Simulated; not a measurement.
An input:

```yaml
crystal:
  lattice:
    - [-2.1435229535, 2.1435229535, 2.1435229535]
    - [2.1435229535, -2.1435229535, 2.1435229535]
    - [2.1435229535, 2.1435229535, -2.1435229535]
  atoms:
    - { symbol: Na, position: [0.0, 0.0, 0.0] }
hamiltonian:
  xc: rpbe
  pseudopotentials:
    kind: paw
    paw:
      Na: "pseudopotentials/Na.paw"
basis:
  ecutwfc: 420
  fft_grid_basis: typed
kpoints:
  mp_grid: { grid: [17, 17, 17], shift: [0, 0, 0] }
magnetization:
  spin_polarized: false
scf:
  occupations: { method: fermi_dirac, width: 0.1 }
```

Output

```
Engine: dft, aarch64-unknown-linux-gnu
Pseudopotentials: kind: paw
Pseudopotential: Na, paw, valence charge 9, recommended cutoff 420 eV (normal) 
Functional definition: RPBE
  parameter kappa = 0.804
  parameter beta = 0.06672455060314922
  exchange = rpbe_x(kappa = kappa, mu = beta*pi^2/3)
  correlation = pbe_c(beta = beta)
Crystal: 1 atoms, lattice volume = 39.395 Å³
Basis set: ecut = 420 eV, 767 PW (Γ)
Bands: 9, of which v1, the nominal top of the filled ones, is band 5 counted from 1 (4 counted from 0)
Symmetry: 48 space group operations
Space group: Im-3m (ITA 229), of the structure as read, at distance tolerance 3.4e-5 Å
k-points: 165 of 4913
Non-local potential: Na, projectors of the file, l = 0: 3, l = 1: 2, l = 2: 1
PAW form: soft (Blöchl's): semilocal exchange-correlation on the pseudo side does not see the compensation charge
PAW frozen core: Na, regenerated for the run's functional, and the local potential with it (the file was generated under x = pbe(κ = 0.804, μ = 0.2195149727645171), c = pbe(β = 0.06672455060314922))
PAW one-centre angular grid: Na, 110 points (default); XC on 64 Gauss nodes
Initial density: superposition of atomic densities (neutral atoms: chi_scale 0, normalization atom), corrected by the library's trained network
Initial wavefunctions: pseudopotential atomic-orbital guess
Functional: x = rpbe, c = pbe(β = 0.06672455060314922)
SCF iter   1: F=—  HF=-1489.113266 eV  |F-HF|=—  |Δ(HF+E_count)|=         —  Δρ=2.14e-3  dr2=8.37e-4  ethr=1.77e-3  ⟨swp⟩=4.9  Hψ=9448  notcnv=0
SCF iter   2: F=—  HF=-1489.112818 eV  |F-HF|=—  |Δ(HF+E_count)|=   4.48e-4  Δρ=5.50e-4  dr2=9.00e-5  ethr=9.30e-6  ⟨swp⟩=2.1  Hψ=3558  notcnv=0
SCF iter   3: F=—  HF=-1489.112871 eV  |F-HF|=—  |Δ(HF+E_count)|=   5.31e-5  Δρ=2.60e-4  dr2=2.61e-5  ethr=1.00e-6  ⟨swp⟩=1.4  Hψ=1602  notcnv=0
SCF iter   4: F=—  HF=-1489.112890 eV  |F-HF|=—  |Δ(HF+E_count)|=   1.92e-5  Δρ=5.00e-5  dr2=1.67e-6  ethr=2.90e-7  ⟨swp⟩=1.5  Hψ=1568  notcnv=0
iter 5 did not close the SCF: its close was put off for the readings that it lacked (scf_convergence_deferred on its scf_iter line)
SCF iter   5: F=-1489.112890 eV  HF=-1489.112890 eV  |F-HF|=3.07e-9  |Δ(HF+E_count)|=   9.33e-8  Δρ=1.30e-5  dr2=3.42e-8  ethr=1.85e-8  ⟨swp⟩=2.5  Hψ=2233  notcnv=0
SCF iter   6: F=-1489.112890 eV  HF=-1489.112890 eV  |F-HF|=1.41e-9  |Δ(HF+E_count)|=   1.47e-9  Δρ=1.68e-6  dr2=4.28e-10  ethr=3.80e-10  ⟨swp⟩=1.0  Hψ=4408  notcnv=0
SCF 1 converged in 6 iterations: F = -1489.112890 eV  dr2 = 4.28e-10
SCF converged after 6 iterations
Free energy (F): -1489.112890 eV
Harris-Foulkes:  -1489.112890 eV  (|F-HF|=1.41e-9)
Internal energy: -1489.096361 eV  (E = F + TS)
E sigma→0 (E₀):  -1489.104626 eV
Entropy (-TS):   -0.016529 eV (-16.529 meV/atom)
Fermi energy:    1.598837 eV
--- Per-component energies (eV) ---
  E_band       = -242.913643
  E_kinetic    = 120.119478
  E_local      = -1460.439344  (includes V_loc(G=0)·N_el)
  E_nonlocal   = 114.717517
  E_hartree    = 535.668056
  E_xc         = -38.678551
  E_vxc        = -49.346267  (∫ρ·V_xc dr)
  E_paw        = -265.397583  (= ΣΔE_a)
  E_vpaw       = -39.300995  (= ΣTr[D̂ρ^β])
  E_aug_tail   = -0.000042  (compensation charges beyond the density's cutoff)
  E_ewald      = -495.060874
  E_core_change = -0.025019  (= ΣΔE_core)
  E_smearing   = -0.016529  (= −TS)
  E_closure    = 0.000000  (closes the sum)
  Σ components = -1489.112890   (vs F -1489.112890, Δ=0.00e0)
```

Run time: a run of the calculation behind this took 1.2 s of wall time on 4 threads (processor not recorded). The program was a development build.
